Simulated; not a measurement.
Computed with an electronic-structure code, DFT PBE, scalar-relativistic, plane waves, PAW. Each cell gets a short relaxation within its symmetry: 420 eV, a coarse mesh through Γ, smearing of 0.2 eV, at most 16 steps to 0.08 eV/Å and 0.8 GPa. Magnetic atoms start with parallel moments. Energies are free energies per atom, good to about 0.1 eV/atom between metallic cells, end volumes are rough, and groups of ends are read at 0.1 Å.

Two unrelaxed guesses for MnSi:

A.

Space group P6_3/mmc (No. 194). a = 3.392 Å, b = 3.392 Å, c = 4.590 Å, α = 90.00°, β = 90.00°, γ = 120.00°
```json
{"atom": "Mn", "site": "2a", "symmetry": "-3m.", "x": "0.0000", "y": "0.0000", "z": "0.0000"}
{"atom": "Si", "site": "2c", "symmetry": "-6m2", "x": "0.3333", "y": "0.6667", "z": "0.2500"}
```

B.

Space group P4/nmm:1 (No. 129). a = 3.448 Å, b = 3.448 Å, c = 4.517 Å, α = 90.00°, β = 90.00°, γ = 90.00°
| atom | site | symmetry | x | y | z |
| --- | --- | --- | --- | --- | --- |
| Mn | 2c | 4mm | 0.5000 | 0.0000 | 0.3000 |
| Si | 2a | -4m2 | 0.0000 | 0.0000 | 0.0000 |

Question: Which is lower as given, and which after relaxing?

Answer: As given, A is lower by 0.37 eV/atom. Relaxed, B is lower by 0.24 eV/atom, so the order turns round. A goes from P6_3/mmc at 11.4 Å³/atom to P6_3/mmc at 13.7 Å³/atom and gains 0.36 eV/atom. B goes from P4/nmm at 13.4 Å³/atom to Pm-3m at 10.9 Å³/atom and gains 0.97 eV/atom. The closest pair in A goes from Mn–Si at 2.27 Å to Mn–Si at 2.39 Å. The closest pair in B goes from Mn–Si at 2.19 Å to Mn–Si at 2.42 Å. At the end: counting Si atoms around Mn (those within 1.25 times the shortest such distance or 1.15 times the sum of covalent radii, 1.27 where that leaves under three), A has Mn 6 and B has Mn 8.

Other magnetic orders may lie lower.

Time and hardware: of two of the runs behind this (PBE cell relaxation; inputs of 4 atoms), the shorter took 20 s of wall time and the longer 61 s, on one thread of Intel Xeon 6975P-C (Granite Rapids). Launch command: `dft run input.yaml --threads 1 --pin off --max-ram 2560MiB --backend cpu --events-out ev --progress --plain --runs-dir out`. The hosts were shared with other jobs. The program was a development build.
